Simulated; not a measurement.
# BaBr2: a single-point run

The task is a single-point run on BaBr2. The structure is shown as the input types it. The cell is built on a prototype (3R-MoS2 type) and needn't be the phase found in nature.

Computed with an electronic-structure code (density functional or hybrid calculation with the settings of its input, plane waves (as first typed), unless a step's input says otherwise).

3 further runs of the same task are left out: 1 for a known fault of the program, 2 that didn't finish.

## 1. The structure to begin with

It takes space group R3m (No. 160, trigonal). Conventional cell: a = 4.633 Å, b = 4.633 Å, c = 19.542 Å, α = 90.00°, β = 90.00°, γ = 120.00°. Around Ba (site symmetry 3m) lie 6 Br at 3.23 to 3.24 Å. Around Br (site symmetry 3m) lie 3 Ba at 3.23 Å. Br (site symmetry 3m) has 3 Ba at 3.24 Å as nearest neighbours.

Structure file:

```xyz
3
Lattice="2.3165 1.3374 6.5141 -2.3165 1.3374 6.5141 0.0000 -2.6748 6.5141" Properties=species:S:1:pos:R:3 pbc="T T T"
Ba    0.0000    0.0000    0.0077
Br    0.0000    0.0000    8.3339
Br    0.0000    0.0000    4.6866
```

## 2. The calculation

input.yaml reads:

```yaml
crystal:
  lattice:
    - [2.3164788348, 1.3374196788, 6.5140961113]
    - [-2.3164788348, 1.3374196788, 6.5140961113]
    - [0.0, -2.6748393578, 6.5140961113]
  atoms:
    - { symbol: Ba, position: [0.0003933189, 0.0003933189, 0.0003933189] }
    - { symbol: Br, position: [0.4264549935, 0.4264549935, 0.4264549935] }
    - { symbol: Br, position: [0.2398183543, 0.2398183543, 0.2398183543] }
kpoints:
  mp_grid: { grid: [1, 1, 1] }
hamiltonian:
  xc: hse06
scf:
  occupations: { method: fixed }
  n_extra_bands: 4
output:
  forces: true
  stress: true
  eigenvalues: true
```

Launch:

```sh
dft run input.yaml --threads 4 --pin off --max-ram 3686MiB --backend cpu --events-out ev --progress --plain --runs-dir out
```

**Question.** How will this run end, and is anything wrong with its input?

The run converged and reported no error, with warnings (stress exchange threshold loose, stress scf threshold loose). Its log warns: «output.stress: scf.convergence.dr2_threshold = 1e-7 eV (the SCF's general default) is looser than the 3e-10 eV advised for a printed stress (1e-10 eV for each atom of the ...»

The suspect setting: kpoints.mp_grid.grid is [1, 1, 1]. One k-point can't sample the Brillouin zone of so small a cell.

Run again and compare: set kpoints.mp_grid.grid to [4, 4, 4].

Of two timed runs behind this (inputs of 3 atoms), the shorter took 6.9 s of wall time and the longer 93 s, on 4 threads (processor not recorded). For example: HSE06 single point, 93 s. The program was a development build.
